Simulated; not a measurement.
The calculation used DFT PBE, scalar-relativistic, plane waves, PAW. All cells share a 420 eV cutoff and Γ-centred k meshes spaced at most about 0.3 Å⁻¹ (about 0.25 or finer for metals, 2π included). No spin polarisation.

These are static total energies at zero pressure.

Two relaxed structures of Sn₃Se₂:

A.

```
CELL_PARAMETERS angstrom
15.75712 -2.13111 0.00000
15.75712 2.13111 0.00000
-0.50279 0.00000 4.24292
ATOMIC_POSITIONS crystal
Sn 0.99862 0.99862 0.40621
Sn 0.19662 0.19662 0.59248
Sn 0.59595 0.59595 0.99567
Sn 0.40118 0.40118 0.78934
Sn 0.30330 0.30330 0.68471
Sn 0.78684 0.78684 0.16961
Se 0.10411 0.10411 0.51440
Se 0.90794 0.90794 0.33144
Se 0.50439 0.50439 0.91929
Se 0.69807 0.69807 0.09684
```

B.

```
CELL_PARAMETERS angstrom
4.00143 0.00000 0.00000
-2.00072 3.46534 0.00000
0.00000 0.00000 9.98580
ATOMIC_POSITIONS crystal
Sn 0.00000 0.00000 0.00000
Sn 0.66667 0.33333 0.38033
Sn 0.33333 0.66667 0.61967
Se 0.33333 0.66667 0.19376
Se 0.66667 0.33333 0.80624
```

Question: Which is lower in energy, and by how much?

Answer: A is lower, by 97 meV/atom. A has space group Cm (No. 8), 28.5 Å³/atom and no gap on its mesh; B has space group P-3m1 (No. 164), 27.7 Å³/atom and no gap. Counting Se atoms around Sn (those within 1.25 times the shortest such distance or 1.15 times the sum of covalent radii, 1.27 where that leaves under three; the shortest distance is added where it exceeds 1.18 times the sum of covalent radii; a slash parts the counts of unlike sites), A has Sn 1/5/6/8 from 4.3 Å and B has Sn 3/6. In A, Sn on its first site has 5 Se at 2.84–3.05 Å and 1 Se at 3.30 Å; around Sn on its second site lie 5 Se at 2.90–3.03 Å and 1 Sn at 3.34 Å; around Se on its first site lie 5 Sn at 2.90–3.06 Å and 1 Sn at 3.30 Å; 7 more sites not described. In B, Sn on a site of symmetry -3m has 6 Se at 3.01 Å; Sn on a site of symmetry 3m has 3 Se at 2.97 Å and 3 Sn at 3.32 Å; around Se lie 6 Sn at 2.97–3.01 Å. Origin: A, invented, then shaken at random and relaxed again; B, invented.

Cells relaxed within their symmetry can be saddle points.
